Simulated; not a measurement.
Computed with DFT PBE, scalar-relativistic, plane waves, PAW. Cutoff 420 eV, Γ-centred meshes of about 0.25 Å⁻¹ or finer for metals and 0.3 Å⁻¹ for insulators (2π included), Gaussian smearing. No spin polarisation.

All energies are static (0 K, no zero-point motion).

Compare these two cells of La₂Y₂O, each relaxed at this level.

A.

```
La Y O
1.0
     4.83767    0.00000    0.00000
     0.00000    4.83767    0.00000
     0.00000    0.00000    5.58040
La Y O
2 2 1
Direct
  0.50000 0.50000 0.00000
  0.00000 0.00000 0.00000
  0.00000 0.50000 0.50000
  0.50000 0.00000 0.50000
  0.50000 0.50000 0.50000
```

B.

```
La Y O
1.0
     3.73369    0.00000    0.00000
    -1.86684    3.23347    0.00000
     0.00000    0.00000   12.21274
La Y O
2 2 1
Direct
  0.00000 0.00000 0.51558
  0.33333 0.66667 0.75839
  0.33333 0.66667 0.25023
  0.00000 0.00000 0.01225
  0.00000 0.00000 0.19855
```

Problem. Which would you expect to be lower, and how large is the difference?

Solution. B is lower, by 34 meV/atom. A has space group P4/mmm (No. 123), 26.1 Å³/atom and no gap on its mesh; B has space group P3m1 (No. 156), 29.5 Å³/atom and no gap. Counting La or Y atoms around O (for each partner element, those within 1.25 times its shortest distance or 1.15 times the sum of covalent radii, where it is the nearest in units of that sum or under 1.3), A has O 6 and B has O 4. The lower one is the more open, so pressure narrows the difference. In A, around La on its first site lie 2 O at 2.79 Å, 4 La at 3.42 Å and 8 Y at 3.69 Å; Y is surrounded by 2 O at 2.42 Å, 4 Y at 3.42 Å and 8 La at 3.69 Å; O has 4 Y at 2.42 Å and 2 La at 2.79 Å; 1 more site not described. In B, La on its first site has 9 La at 3.67–3.73 Å, 1 O at 3.87 Å and 3 Y at 3.89 Å; around Y on its first site lie 3 O at 2.25 Å, 9 Y at 3.62–3.73 Å and 3 La at 3.89 Å; O is surrounded by 4 Y at 2.25–2.28 Å, 6 O at 3.73 Å and 1 La at 3.87 Å; 2 more sites not described. Both come from trial cells of a structure search, whose lowest cell (I4/mmm, 27.4 Å³/atom) lies 25 meV/atom below the lower of the two.

A magnetic state wasn't ruled out in cells without spin, among them P4/mmm. Cells relaxed within their symmetry can be saddle points. Some candidate types were left out of the draw beforehand, so a known form may be missing.

Time and hardware: 3 of the runs behind this (PBE cell relaxation; inputs of 5 atoms) took 47 s to 3.3 min of wall time each, on one thread of Arm Neoverse V2. Launch command: `dft run input.yaml --threads 1 --pin off --max-ram 2560MiB --backend cpu --events-out ev --progress --plain --runs-dir out`. The hosts were shared, and the program was a development build.
